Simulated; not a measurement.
# WS2: how the settings move a single-point run

Aim: see which settings change the result for WS2, by how much, and at what cost. The cell is built on a prototype (CdI2 type) and needn't be the phase found in nature.

Program: an electronic-structure code. Level of theory: reference: DFT, PBE, plane waves, PAW. These are calculated values, not measurements.

3 further runs of the same task are left out: 3 that didn't finish.

## (1) Starting point

Symmetry: P-3m1, No. 164, trigonal system. The conventional cell has a = 3.229 Å, b = 3.229 Å, c = 5.994 Å, α = 90.00°, β = 90.00°, γ = 120.00°. Around W (site symmetry -3m) lie 6 S at 2.42 Å. Around S (site symmetry 3m) lie 3 W at 2.42 Å.

As a file:

```cif
data_structure
_symmetry_space_group_name_H-M 'P-3m1'
_symmetry_Int_Tables_number 164
_cell_length_a 3.2288
_cell_length_b 3.2288
_cell_length_c 5.9936
_cell_angle_alpha 90.000
_cell_angle_beta 90.000
_cell_angle_gamma 120.000
_cell_volume 54.11
loop_
_atom_site_label
_atom_site_type_symbol
_atom_site_symmetry_multiplicity
_atom_site_Wyckoff_symbol
_atom_site_fract_x
_atom_site_fract_y
_atom_site_fract_z
_atom_site_occupancy
W1 W 1 a 0.00000 0.00000 0.00000 1
S1 S 2 d 0.33333 0.66667 0.25668 1
```

## (2) Reference

input.yaml

```yaml
crystal:
  lattice:
    - [3.2287644061, 0.0, 0.0]
    - [-1.6143822031, 2.7961919985, 0.0]
    - [0.0, 0.0, 5.9936451124]
  atoms:
    - { symbol: W, position: [0.0, 0.0, 0.0] }
    - { symbol: S, position: [0.3333333333, 0.6666666667, 0.2566832689] }
    - { symbol: S, position: [0.6666666667, 0.3333333333, 0.7433167311] }
kpoints:
  mp_grid: { grid: [6, 6, 4] }
hamiltonian:
  xc: pbe
scf:
  occupations: { method: fermi_dirac, width: 0.02 }
  n_extra_bands: 4
output:
  forces: true
  stress: true
  eigenvalues: true
  write_density: true
  write_potential: true
  elf: true
  volumetric_format: npy
```

Command:

```bash
$ dft run input.yaml --threads 4 --pin off --max-ram 3686MiB --backend cpu --events-out ev --progress --plain --runs-dir out
```

From the output:

```text
[...]
Basis set: ecut = 420 eV, 1077 PW (Γ), exchange–correlation on 48×48×90 points (8 copies of the dense FFT grid, shifted against one another)
[...]
k-points: 24 of 144
[...]
SCF iter   1: F=—  HF=-12190.541229 eV  |F-HF|=—  |Δ(HF+E_count)|=         —  Δρ=4.35e-3  dr2=1.27e-2  ethr=1.77e-3  ⟨swp⟩=6.0  Hψ=2381  notcnv=0
preconditioner: auto → LDOS  [insulator: Δε(μ)=0.268 eV  Ē_g=8.561 eV  σ=0.020 eV  W_gap=0.83  n_scr=10 (ndim 8)  ℏωp=21.4 eV  f_vac=0.010  D(μ)=0.58/eV (n_scr^D=2)  ε∞_Penn≈7.3  β→1.0]
SCF iter   2: F=—  HF=-12190.540673 eV  |F-HF|=—  |Δ(HF+E_count)|=   5.56e-4  Δρ=1.98e-3  dr2=7.97e-3  ethr=4.89e-5  ⟨swp⟩=3.3  Hψ=968  notcnv=0  defer=2
[...]
SCF iter   5: F=—  HF=-12190.539064 eV  |F-HF|=—  |Δ(HF+E_count)|=   4.18e-5  Δρ=4.11e-5  dr2=1.03e-6  ethr=1.90e-8  ⟨swp⟩=2.0  Hψ=625  notcnv=0  defer=2
SCF iter   6: F=-12190.539064 eV  HF=-12190.539064 eV  |F-HF|=9.70e-9  |Δ(HF+E_count)|=   1.24e-8  Δρ=6.44e-6  dr2=1.54e-8  ethr=3.85e-10  ⟨swp⟩=7.9  Hψ=2885  notcnv=0
[...]
SCF converged after 6 iterations
Free energy (F): -12190.539064 eV
[...]
E sigma→0 (E₀):  -12190.538687 eV
[...]
Fermi energy:    11.658114 eV
[...]
  P = ⅓ Tr σ = 3.0952 GPa (30.952 kbar)
[...]
```

It took 1.2 s on 4 threads of Arm Neoverse N1, shared host; peak memory 0.38 GiB.

## (3) Variant: xc lda

input.yaml: that of step 2 with these lines changed.

```diff
@@ -12,3 +12,3 @@
 hamiltonian:
-  xc: pbe
+  xc: lda
 scf:
@@ -20,5 +20 @@
   eigenvalues: true
-  write_density: true
-  write_potential: true
-  elf: true
-  volumetric_format: npy
```

Command:

```bash
$ dft run input.yaml --threads 4 --pin off --max-ram 3686MiB --backend cpu --events-out ev --progress --plain --runs-dir out
```

Log:

```text
Warning: RAYON_NUM_THREADS=4 ignored (pool sized by the plan → 4); use --threads N
scf.n_extra_bands = 4 over 13 filled bands (N_el = 26.0): the run solves 17 bands
Engine: dft, aarch64-unknown-linux-gnu
Pseudopotentials: kind: paw
Pseudopotential: W, paw, valence charge 14, recommended cutoff 420 eV (normal), W.paw
Pseudopotential: S, paw, valence charge 6, recommended cutoff 420 eV (normal), S.paw
Functional definition: SPW92
  exchange = slater_x
  correlation = pw_c
Crystal: 3 atoms, lattice volume = 54.112 Å³
Basis set: ecut = 420 eV, 1077 PW (Γ)
Bands: 17, of which v1, the nominal top of the filled ones, is band 13 counted from 1 (12 counted from 0)
Symmetry: 12 space group operations
Space group: P-3m1 (ITA 164), of the structure as read, at distance tolerance 3.8e-5 Å
k-points: 24 of 144
Non-local potential: W, projectors of the file, l = 0: 3, l = 1: 2, l = 2: 2, l = 3: 1
Non-local potential: S, projectors of the file, l = 0: 2, l = 1: 2, l = 2: 2
PAW form: soft (Blöchl's): semilocal exchange-correlation on the pseudo side does not see the compensation charge
PAW frozen core: W, regenerated for the run's functional, and the local potential with it (the file was generated under x = pbe(κ = 0.804, μ = 0.2195149727645171), c = pbe(β = 0.06672455060314922))
PAW frozen core: S, regenerated for the run's functional, and the local potential with it (the file was generated under x = pbe(κ = 0.804, μ = 0.2195149727645171), c = pbe(β = 0.06672455060314922))
PAW one-centre angular grid: W, 590 points (default); XC on 64 Gauss nodes
PAW one-centre angular grid: S, 110 points (default); XC on 64 Gauss nodes
Initial density: superposition of atomic densities (neutral atoms: chi_scale 0, normalization atom), corrected by the library's trained network
Initial wavefunctions: pseudopotential atomic-orbital guess
Functional: x = slater, c = lda
SCF iter   1: F=—  HF=-11870.791990 eV  |F-HF|=—  |Δ(HF+E_count)|=         —  Δρ=7.65e-3  dr2=3.57e-2  ethr=1.77e-3  ⟨swp⟩=6.0  Hψ=2358  notcnv=0
preconditioner: auto → LDOS  [insulator: Δε(μ)=0.258 eV  Ē_g=8.426 eV  σ=0.020 eV  W_gap=0.84  n_scr=10 (ndim 8)  ℏωp=21.4 eV  f_vac=0.010  D(μ)=0.58/eV (n_scr^D=2)  ε∞_Penn≈7.5  β→1.0]
SCF iter   2: F=—  HF=-11870.791670 eV  |F-HF|=—  |Δ(HF+E_count)|=   3.20e-4  Δρ=5.68e-3  dr2=3.56e-2  ethr=1.37e-4  ⟨swp⟩=3.7  Hψ=1006  notcnv=0  defer=2
preconditioner: auto → none  [insulator: Δε(μ)=0.191 eV  Ē_g=8.515 eV  σ=0.020 eV  W_gap=0.83  n_scr=10 (ndim 8)  ℏωp=21.4 eV  f_vac=0.009  D(μ)=0.58/eV (n_scr^D=2)  ε∞_Penn≈7.3  β→0.5]
SCF iter   3: F=—  HF=-11870.785067 eV  |F-HF|=—  |Δ(HF+E_count)|=   6.60e-3  Δρ=1.92e-3  dr2=4.74e-3  ethr=1.37e-4  ⟨swp⟩=2.9  Hψ=665  notcnv=0  defer=2
SCF iter   4: F=—  HF=-11870.784400 eV  |F-HF|=—  |Δ(HF+E_count)|=   6.66e-4  Δρ=6.34e-4  dr2=1.63e-4  ethr=1.82e-5  ⟨swp⟩=2.0  Hψ=532  notcnv=0  defer=2
SCF iter   5: F=—  HF=-11870.784376 eV  |F-HF|=—  |Δ(HF+E_count)|=   2.44e-5  Δρ=1.18e-4  dr2=8.96e-6  ethr=6.28e-7  ⟨swp⟩=2.0  Hψ=505  notcnv=0  defer=2
SCF iter   6: F=—  HF=-11870.784379 eV  |F-HF|=—  |Δ(HF+E_count)|=   2.91e-6  Δρ=2.61e-5  dr2=1.24e-7  ethr=3.44e-8  ⟨swp⟩=2.1  Hψ=530  notcnv=0  defer=2
SCF iter   7: F=-11870.784379 eV  HF=-11870.784379 eV  |F-HF|=1.68e-9  |Δ(HF+E_count)|=   4.25e-8  Δρ=2.56e-6  dr2=3.13e-9  ethr=3.85e-10  ⟨swp⟩=6.1  Hψ=1752  notcnv=0
SCF 1 converged in 7 iterations: F = -11870.784379 eV  dr2 = 3.13e-9
SCF converged after 7 iterations
Free energy (F): -11870.784379 eV
Harris-Foulkes:  -11870.784379 eV  (|F-HF|=1.68e-9)
Internal energy: -11870.783620 eV  (E = F + TS)
E sigma→0 (E₀):  -11870.784000 eV
Entropy (-TS):   -0.000758 eV (-0.253 meV/atom)
Fermi energy:    11.360872 eV
--- Per-component energies (eV) ---
  E_band       = -198.445203
  E_kinetic    = 666.350151
  E_local      = -1688.503446  (includes V_loc(G=0)·N_el)
  E_nonlocal   = 65.414272
  E_hartree    = 657.337613
  E_xc         = -457.981762
  E_vxc        = -414.960775  (∫ρ·V_xc dr)
  E_paw        = -9447.295589  (= ΣΔE_a)
  E_vpaw       = -141.418295  (= ΣTr[D̂ρ^β])
  E_aug_tail   = -0.000066  (compensation charges beyond the density's cutoff)
  E_ewald      = -1666.694341
  E_core_change = 0.589548  (= ΣΔE_core)
  E_smearing   = -0.000758  (= −TS)
  E_closure    = -0.000000  (closes the sum)
  Σ components = -11870.784379   (vs F -11870.784379, Δ=0.00e0)
--- Forces (eV/Å), atoms counted from 1 ---
  atom   1  W      0.00000000     0.00000000     0.00000000
  atom   2  S     -0.00000000     0.00000000    -0.16377124
  atom   3  S      0.00000000    -0.00000000     0.16377124
  max |Σ_I F_I| component: 9.25e-18 eV/Å
--- Stress (GPa, compression-positive) ---
       -5.951451       0.000000       0.000000
        0.000000      -5.951451      -0.000000
        0.000000      -0.000000      -2.724414
  P = ⅓ Tr σ = -4.8758 GPa (-48.758 kbar)
--- Band table (eV; the first three rows and the last of 24) ---
  k-point 0: bands = ["-63.4489", "-27.6355", "-27.6355", "-27.6009", "-4.1368", "-2.1409", "3.7610", "7.0273", "7.0273", "9.7008", "10.2464", "10.5253", "10.5253", "10.8552", "10.8552", "14.7313", "14.7313"]
  k-point 1: bands = ["-63.4489", "-27.6355", "-27.6355", "-27.6009", "-4.0137", "-2.3885", "4.2720", "7.0375", "7.0375", "8.3072", "10.5164", "10.5164", "10.7865", "10.7865", "11.1679", "14.9010", "14.9010"]
  k-point 2: bands = ["-63.4489", "-27.6355", "-27.6355", "-27.6009", "-3.8508", "-2.6656", "4.9876", "7.0479", "7.0479", "7.2418", "10.5079", "10.5079", "10.7203", "10.7203", "11.5392", "15.0762", "15.0762"]
  k-point 23: bands = ["-63.4333", "-27.8388", "-27.8388", "-27.5403", "-1.6587", "-1.6587", "5.3942", "5.3942", "5.4574", "7.1457", "7.3607", "7.3607", "11.7867", "11.7867", "12.0526", "15.6732", "15.6732"]
```

Wall time 1 s (4 threads of Arm Neoverse N1, shared host); peak memory 0.36 GiB.

Total energies don't compare across a change of functional; the pressure goes from 3.1 to -4.9 GPa and the largest force goes from 0.27 to 0.16 eV/Å. At this fixed cell a lower pressure means that this functional prefers a smaller volume than the reference.

## (4) Changed: occupations.method cold, occupations.width 0.5

input.yaml: that of step 2 with these lines changed.

```diff
@@ -14,3 +14,3 @@
 scf:
-  occupations: { method: fermi_dirac, width: 0.02 }
+  occupations: { method: cold, width: 0.5 }
   n_extra_bands: 4
@@ -20,5 +20 @@
   eigenvalues: true
-  write_density: true
-  write_potential: true
-  elf: true
-  volumetric_format: npy
```

Command:

```bash
$ dft run input.yaml --threads 4 --pin off --max-ram 3686MiB --backend cpu --events-out ev --progress --plain --runs-dir out
```

Log:

```text
Warning: RAYON_NUM_THREADS=4 ignored (pool sized by the plan → 4); use --threads N
scf.n_extra_bands = 4 over 13 filled bands (N_el = 26.0): the run solves 17 bands
[... 4 set-up lines as earlier in the session ...]
Functional definition: PBE
  parameter kappa = 0.804
  parameter beta = 0.06672455060314922
  exchange = pbe_x(kappa = kappa, mu = beta*pi^2/3)
  correlation = pbe_c(beta = beta)
Crystal: 3 atoms, lattice volume = 54.112 Å³
Basis set: ecut = 420 eV, 1077 PW (Γ), exchange–correlation on 48×48×90 points (8 copies of the dense FFT grid, shifted against one another)
Bands: 17, of which v1, the nominal top of the filled ones, is band 13 counted from 1 (12 counted from 0)
[... 2 set-up lines as earlier in the session ...]
k-points: 24 of 144
[... 7 set-up lines as earlier in the session ...]
Functional: x = pbe(κ = 0.804, μ = 0.2195149727645171), c = pbe(β = 0.06672455060314922)
SCF iter   1: F=—  HF=-12190.513511 eV  |F-HF|=—  |Δ(HF+E_count)|=         —  Δρ=4.14e-3  dr2=1.18e-2  ethr=1.77e-3  ⟨swp⟩=4.9  Hψ=2107  notcnv=0
preconditioner: auto → LDOS  [metal: Δε(μ)=0.268 eV  Ē_g=8.561 eV  σ=0.500 eV  W_gap=0.36  n_scr=10 (ndim 8)  ℏωp=21.4 eV  f_vac=0.010  D(μ)=1.03/eV (n_scr^D=2)  β→1.0]
SCF iter   2: F=—  HF=-12190.513004 eV  |F-HF|=—  |Δ(HF+E_count)|=   5.06e-4  S|Δr|=    0.00e0  Δρ=2.22e-3  dr2=7.77e-3  ethr=4.52e-5  ⟨swp⟩=2.5  Hψ=867  notcnv=0
SCF iter   3: F=—  HF=-12190.511498 eV  |F-HF|=—  |Δ(HF+E_count)|=   1.51e-3  S|Δr|=    0.00e0  Δρ=3.55e-4  dr2=9.21e-5  ethr=2.99e-5  ⟨swp⟩=2.0  Hψ=566  notcnv=0
SCF iter   4: F=—  HF=-12190.511465 eV  |F-HF|=—  |Δ(HF+E_count)|=   3.29e-5  S|Δr|=    0.00e0  Δρ=1.18e-4  dr2=6.93e-6  ethr=3.54e-7  ⟨swp⟩=2.0  Hψ=626  notcnv=0
SCF iter   5: F=—  HF=-12190.511466 eV  |F-HF|=—  |Δ(HF+E_count)|=   1.44e-6  S|Δr|=    0.00e0  Δρ=2.21e-5  dr2=2.04e-7  ethr=2.67e-8  ⟨swp⟩=2.0  Hψ=628  notcnv=0
SCF iter   6: F=-12190.511466 eV  HF=-12190.511466 eV  |F-HF|=6.14e-9  |Δ(HF+E_count)|=   9.21e-8  S|Δr|=    0.00e0  Δρ=4.56e-6  dr2=5.68e-9  ethr=3.85e-10  ⟨swp⟩=6.2  Hψ=1877  notcnv=0
SCF 1 converged in 6 iterations: F = -12190.511466 eV  dr2 = 5.68e-9
SCF converged after 6 iterations
Stability not checked: this state was not tested for a lower state beside it, because cold or Methfessel-Paxton smearing, or corrected tetrahedra, fill the levels in a way that the test cannot read (fill_not_monotonic; see scf.lower_state_search)
Free energy (F): -12190.511466 eV
Harris-Foulkes:  -12190.511466 eV  (|F-HF|=6.14e-9)
Internal energy: -12190.554914 eV  (E = F + TS)
E sigma→0 (E₀):  -12190.525949 eV
Entropy (-TS):   0.043447 eV (14.482 meV/atom)
Fermi energy:    11.561569 eV
--- Per-component energies (eV) ---
  E_band       = -192.195375
  E_kinetic    = 665.862807
  E_local      = -1678.860851  (includes V_loc(G=0)·N_el)
  E_nonlocal   = 57.657438
  E_hartree    = 656.371119
  E_xc         = -461.721380
  E_vxc        = -414.472705  (∫ρ·V_xc dr)
  E_paw        = -9763.169645  (= ΣΔE_a)
  E_vpaw       = -135.125518  (= ΣTr[D̂ρ^β])
  E_aug_tail   = -0.000060  (compensation charges beyond the density's cutoff)
  E_ewald      = -1666.694341
  E_smearing   = 0.043447  (= −TS)
  E_closure    = -0.000000  (closes the sum)
  Σ components = -12190.511466   (vs F -12190.511466, Δ=0.00e0)
--- Forces (eV/Å), atoms counted from 1 ---
  atom   1  W     -0.00000000     0.00000000     0.00000000
  atom   2  S      0.00000000     0.00000000     0.27188592
  atom   3  S      0.00000000    -0.00000000    -0.27188592
  max |Σ_I F_I| component: 1.85e-17 eV/Å
--- Stress (GPa, compression-positive) ---
        2.061597      -0.000000       0.000000
        0.000000       2.061597      -0.000000
        0.000000      -0.000000       4.663924
  P = ⅓ Tr σ = 2.9290 GPa (29.290 kbar)
--- Band table (eV; the first three rows and the last of 24) ---
  k-point 0: bands = ["-63.1970", "-27.3976", "-27.3976", "-27.3639", "-3.9325", "-1.9638", "4.0412", "7.2952", "7.2952", "9.9100", "10.5684", "10.8338", "10.8338", "11.0752", "11.0752", "15.0126", "15.0126"]
  k-point 1: bands = ["-63.1970", "-27.3976", "-27.3976", "-27.3639", "-3.8121", "-2.2032", "4.5395", "7.3056", "7.3056", "8.5785", "10.8250", "10.8250", "11.0077", "11.0077", "11.4393", "15.1793", "15.1793"]
  k-point 2: bands = ["-63.1970", "-27.3976", "-27.3976", "-27.3639", "-3.6537", "-2.4711", "5.2318", "7.3161", "7.3161", "7.5394", "10.8169", "10.8169", "10.9423", "10.9423", "11.8082", "15.3514", "15.3514"]
  k-point 23: bands = ["-63.1816", "-27.5996", "-27.5996", "-27.3033", "-1.4847", "-1.4847", "5.6594", "5.6594", "5.7184", "7.4105", "7.5856", "7.5856", "12.1075", "12.1075", "12.3758", "15.9878", "15.9878"]
```

Wall time 0.95 s (4 threads of Arm Neoverse N1, shared host); peak memory 0.37 GiB.

Changing the smearing moves the energy by +4.2 meV/atom (σ→0 values).

## (5) A further run, with the input changed

input.yaml: that of step 2 with these lines changed.

```diff
@@ -16,2 +16,4 @@
   n_extra_bands: 4
+  convergence: { dr2_threshold: 0.0001 }
+  max_iter: 98
 output:
@@ -20,5 +22 @@
   eigenvalues: true
-  write_density: true
-  write_potential: true
-  elf: true
-  volumetric_format: npy
```

Command:

```bash
$ dft run input.yaml --threads 4 --pin off --max-ram 3686MiB --backend cpu --events-out ev --progress --plain --runs-dir out
```

Log:

```text
Warning: scf.convergence.dr2_threshold = 1e-4 eV is looser than this run's default, which is 1e-7 eV or tighter. The error in the forces grows as the threshold's square root, so leave the key out unless less accurate forces are enough
Warning: output.stress: scf.convergence.dr2_threshold = 1e-4 eV is looser than the 3e-10 eV advised for a printed stress (1e-10 eV for each atom of the cell: 3). What an SCF threshold leaves in a stress goes as its square root, and in the free energy as the threshold itself, and one threshold admits the most on a small cell: of the crystals measured, under no hybrid functional and no lock of the moments, on runs that ended without the residual-converged pass, on stresses that held no estimate of that error, the worst erred by over 100 MPa in a component at 1e-7 eV an atom and by under 5 at 1e-10. Set scf.convergence.dr2_threshold to 3e-10 eV or tighter. The threshold is an SCF's pass mark: one that does not reach it within its budget of iterations ends unconverged, or closes short of it on a stop that the run arms, and scf.convergence.dr2_threshold's page says what that costs each kind of run
Warning: RAYON_NUM_THREADS=4 ignored (pool sized by the plan → 4); use --threads N
scf.n_extra_bands = 4 over 13 filled bands (N_el = 26.0): the run solves 17 bands
[... 9 set-up lines as earlier in the session ...]
Crystal: 3 atoms, lattice volume = 54.112 Å³
Basis set: ecut = 420 eV, 1077 PW (Γ), exchange–correlation on 48×48×90 points (8 copies of the dense FFT grid, shifted against one another)
Bands: 17, of which v1, the nominal top of the filled ones, is band 13 counted from 1 (12 counted from 0)
[... 2 set-up lines as earlier in the session ...]
k-points: 24 of 144
[... 8 set-up lines as earlier in the session ...]
SCF iter   1: F=—  HF=-12190.541229 eV  |F-HF|=—  |Δ(HF+E_count)|=         —  Δρ=4.35e-3  dr2=1.27e-2  ethr=1.77e-3  ⟨swp⟩=6.0  Hψ=2381  notcnv=0
preconditioner: auto → LDOS  [insulator: Δε(μ)=0.268 eV  Ē_g=8.561 eV  σ=0.020 eV  W_gap=0.83  n_scr=10 (ndim 8)  ℏωp=21.4 eV  f_vac=0.010  D(μ)=0.58/eV (n_scr^D=2)  ε∞_Penn≈7.3  β→1.0]
SCF iter   2: F=—  HF=-12190.540625 eV  |F-HF|=—  |Δ(HF+E_count)|=   6.04e-4  Δρ=1.98e-3  dr2=7.97e-3  ethr=4.89e-5  ⟨swp⟩=3.3  Hψ=968  notcnv=0  defer=2
SCF iter   3: F=—  HF=-12190.539130 eV  |F-HF|=—  |Δ(HF+E_count)|=   1.50e-3  Δρ=5.45e-4  dr2=4.95e-4  ethr=3.06e-5  ⟨swp⟩=2.1  Hψ=666  notcnv=0  defer=2
iter 4 did not close the SCF: its close was put off for the readings that it lacked (scf_convergence_deferred on its scf_iter line)
SCF iter   4: F=-12190.539063 eV  HF=-12190.539060 eV  |F-HF|=3.14e-6  |Δ(HF+E_count)|=   6.99e-5  Δρ=1.20e-4  dr2=4.93e-6  ethr=1.91e-6  ⟨swp⟩=2.0  Hψ=538  notcnv=0  defer=2
iter 5 did not close the SCF: its close was put off for the readings that it lacked (scf_convergence_deferred on its scf_iter line)
SCF iter   5: F=-12190.539064 eV  HF=-12190.539064 eV  |F-HF|=5.59e-7  |Δ(HF+E_count)|=   4.62e-6  Δρ=4.10e-5  dr2=1.02e-6  ethr=1.89e-8  ⟨swp⟩=2.0  Hψ=625  notcnv=0  defer=2
SCF iter   6: F=-12190.539064 eV  HF=-12190.539064 eV  |F-HF|=9.33e-9  |Δ(HF+E_count)|=   6.61e-9  Δρ=6.44e-6  dr2=1.55e-8  ethr=3.91e-9  ⟨swp⟩=2.0  Hψ=1168  notcnv=0
SCF 1 converged in 6 iterations: F = -12190.539064 eV  dr2 = 1.55e-8
SCF converged after 6 iterations
Free energy (F): -12190.539064 eV
Harris-Foulkes:  -12190.539064 eV  (|F-HF|=9.33e-9)
Internal energy: -12190.538309 eV  (E = F + TS)
E sigma→0 (E₀):  -12190.538687 eV
Entropy (-TS):   -0.000755 eV (-0.252 meV/atom)
Fermi energy:    11.658114 eV
--- Per-component energies (eV) ---
  E_band       = -192.142214
  E_kinetic    = 665.946004
  E_local      = -1678.937070  (includes V_loc(G=0)·N_el)
  E_nonlocal   = 57.653420
  E_hartree    = 656.410896
  E_xc         = -461.743883
  E_vxc        = -414.500055  (∫ρ·V_xc dr)
  E_paw        = -9763.173276  (= ΣΔE_a)
  E_vpaw       = -135.129403  (= ΣTr[D̂ρ^β])
  E_aug_tail   = -0.000060  (compensation charges beyond the density's cutoff)
  E_ewald      = -1666.694341
  E_smearing   = -0.000755  (= −TS)
  E_closure    = -0.000000  (closes the sum)
  Σ components = -12190.539064   (vs F -12190.539064, Δ=0.00e0)
--- Forces (eV/Å), atoms counted from 1 ---
  atom   1  W     -0.00000000     0.00000000     0.00000000
  atom   2  S     -0.00000000     0.00000000     0.26522464
  atom   3  S      0.00000000    -0.00000000    -0.26522464
  max |Σ_I F_I| component: 9.25e-18 eV/Å
--- Stress (GPa, compression-positive) ---
        2.027910       0.000000       0.000000
        0.000000       2.027910      -0.000000
        0.000000       0.000000       5.228630
  P = ⅓ Tr σ = 3.0948 GPa (30.948 kbar)
--- Band table (eV; the first three rows and the last of 24) ---
  k-point 0: bands = ["-63.1967", "-27.4003", "-27.4003", "-27.3579", "-3.9309", "-1.9615", "4.0451", "7.2945", "7.2945", "9.9153", "10.5728", "10.8337", "10.8337", "11.0765", "11.0765", "15.0143", "15.0143"]
  k-point 1: bands = ["-63.1967", "-27.4003", "-27.4003", "-27.3579", "-3.8106", "-2.2006", "4.5431", "7.3049", "7.3049", "8.5834", "10.8249", "10.8249", "11.0090", "11.0090", "11.4446", "15.1809", "15.1809"]
  k-point 2: bands = ["-63.1967", "-27.4003", "-27.4003", "-27.3579", "-3.6525", "-2.4682", "5.2348", "7.3154", "7.3154", "7.5447", "10.8167", "10.8167", "10.9438", "10.9438", "11.8139", "15.3528", "15.3528"]
  k-point 23: bands = ["-63.1812", "-27.6023", "-27.6023", "-27.2973", "-1.4824", "-1.4824", "5.6596", "5.6596", "5.7191", "7.4119", "7.5903", "7.5903", "12.1079", "12.1079", "12.3777", "15.9891", "15.9891"]
```

It took 0.95 s on 4 threads of Arm Neoverse N1, shared host; peak memory 0.38 GiB.

## (6) Checking the result

The program finished normally, with warnings (force scf threshold loose, stress scf threshold loose). Its log warns: «scf.convergence.dr2_threshold = 1e-4 eV is looser than this run's default, which is 1e-7 eV or tighter. The error in the forces grows as the threshold's square root ...»

The threshold asked is loose, but the program put off the close and ended at dr2 = 1.5e-8, so little accuracy was lost here.

The way back: delete scf.convergence.dr2_threshold (the default then holds).

Energy and cycle count are those of the reference, so the change (convergence setting) left the result and the number of cycles as they were.

[end of part 1 of 2]
